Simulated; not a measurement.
Structures of Sr3Y: which is lowest?

Plane-wave DFT with scalar-relativistic PAW potentials, cutoff 420 eV, Γ-centred meshes chosen by cell and gap, Gaussian smearing with energies taken to zero width. Every cell was relaxed (cell and atoms) in a run of its own, within the symmetry of its start. Functional: PBE.

Relaxed structures (starts from databases or built by putting these elements on another compound's sites):
A. P6_3/mmc, 8 atoms in the computed cell, a = 6.430 Å, c = 11.301 Å; sites (symmetry × multiplicity) Sr -6m2 × 2 + 3m. × 4, Y -6m2 × 2; start: built
B. Pm-3m, 4 atoms in the computed cell, a = 5.736 Å; sites (symmetry × multiplicity) Sr 4/mm.m × 3, Y m-3m × 1; start: built

Task: Rank them by energy. Could pressure change the order?

Result:
| structure | group | E − E(lowest) (meV/atom) | V (Å³/atom) | gap on mesh (eV) |
| --- | --- | --- | --- | --- |
| B | Pm-3m | 0.0 | 47.18 | 0.00 |
| A | P6_3/mmc | 98 | 50.58 | 0.00 |

B is lowest, 98 meV/atom under A. The lowest is also the densest of these, so pressure wouldn't bring one of the others in at first order. Other structures may lie lower than all of these, and vibrations aren't counted.

Of two timed runs behind this (PBE cell relaxation; inputs of 4 to 8 atoms), the shorter took 46 s of wall time and the longer 2.1 min, on one thread of Arm Neoverse V1 or Intel Xeon Platinum 8259CL (Skylake/Cascade Lake). The hosts were shared, and the program was a development build.
